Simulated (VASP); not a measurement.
# CdTe: transport in the constant relaxation-time approximation, by functional and spin-orbit coupling

CdTe, F-43m (no. 216), 2 atoms in the cell.

| Functional | Spin-orbit coupling | Variation | Dense mesh (KPOINTS_ELPH) | Electron mobility at 300 K (cm^2/(V s)) | Hole mobility at 300 K (cm^2/(V s)) | Electrons less holes for that mobility (10^18 cm^-3) | Holes less electrons for that mobility (10^18 cm^-3) | Seebeck coefficient under electron doping at 300 K (uV/K) | Time (s) |
|---|---|---|---|---|---|---|---|---|---|
| PBE | no | as recommended | 29 × 29 × 29 | 186 | 36 | 10.00 | 10.00 | -49 | 79 |
| PBEsol | no | as recommended | 29 × 29 × 29 | 196 | 37 | 10.00 | 10.00 | -45 | 83 |
| LDA | no | as recommended | 29 × 29 × 29 | 206 | 37 | 10.00 | 10.00 | -43 | 82 |
| r2SCAN | no | as recommended | 29 × 29 × 29 | 157 | 36 | 10.00 | 10.00 | -61 | 230 |
| PBE | no | the mesh of the spin-orbit run | 20 × 20 × 20 | 197 | 37 | 10.00 | 10.00 | -68 | 34 |
| PBE | no | range of temperatures, another relaxation time | 29 × 29 × 29 | 1856 | 360 | 10.00 | 10.00 | -49 | 97 |
| PBE | no | linear energy grid | 29 × 29 × 29 | 186 | 36 | 10.00 | 10.00 | -49 | 65 |
| PBE | no | carriers typed another way | 29 × 29 × 29 | 161 | 36 | 15.19 | 15.19 | -40 | 73 |
| PBE | yes | spin-orbit coupling on | 20 × 20 × 20 | 194 | 34 | 10.00 | 10.00 | -68 | 230 |

Limits: Conductivity, mobility and heat conductivity scale with the typed relaxation time, here the same at all temperatures, so the change of scattering with temperature is missing; rows 1, 2, 3, 4, 5, 6, 7, 8: runs without spin-orbit coupling miss its shifts and splittings of the bands, which are large with heavy elements; convergence in the dense mesh isn't shown: a finer one can change the values by tens of percent, and electrons in a sharp valley severalfold.

## Input of the first row

INCAR:
```
SYSTEM = CdTe
PREC = Accurate ; ENCUT = 360
EDIFF = 1E-8 ; LREAL = .False.
LASPH = .True. ; LWAVE = .False.
LCHARG = .False. ; ALGO = Normal
NELM = 100 ; ISMEAR = 0
SIGMA = 0.01 ; EFERMI = MIDGAP
GGA = PE ; ELPH_MODE = TRANSPORT
ELPH_SCATTERING_APPROX = CRTA ; TRANSPORT_RELAXATION_TIME = 1E-14
ELPH_ISMEAR = -24 ; ELPH_SELFEN_TEMPS = 300 500 700 900
ELPH_SELFEN_CARRIER_DEN = -1e21 -1e20 -1e19 1e19 1e20 1e21 ; TRANSPORT_NEDOS = 2001
ELPH_FERMI_NEDOS = 2001 ; KPAR = 4
```

KPOINTS:
```
k-points
0
Gamma
  5 5 5
```

KPOINTS_ELPH:
```
Automatic mesh
0
Gamma
  29 29 29
  0 0 0
```

POSCAR:
```
CdTe
1.0
    0.0000000000      3.2050000000      3.2050000000
    3.2050000000      0.0000000000      3.2050000000
    3.2050000000      3.2050000000      0.0000000000
Te Cd
1 1
Direct
    0.7500000000      0.7500000000      0.7500000000
    0.0000000000      0.0000000000      0.0000000000
```

Commands:
```
cat potpaw_PBE.64/Te/POTCAR potpaw_PBE.64/Cd/POTCAR > POTCAR
mpirun -np 4 vasp_std > vasp.out
```

Changes of the last row against the first:
```
+ LSORBIT = True
+ GGA_COMPAT = False
+ MAGMOM = 6*0
- mpirun -np 4 vasp_std > vasp.out
+ mpirun -np 4 vasp_ncl > vasp.out
(KPOINTS_ELPH)
-  29 29 29
+  20 20 20
```

VASP 6.6.1 took 79 s on 4 cores (Intel Xeon Platinum 8488C (Sapphire Rapids)), a shared host.
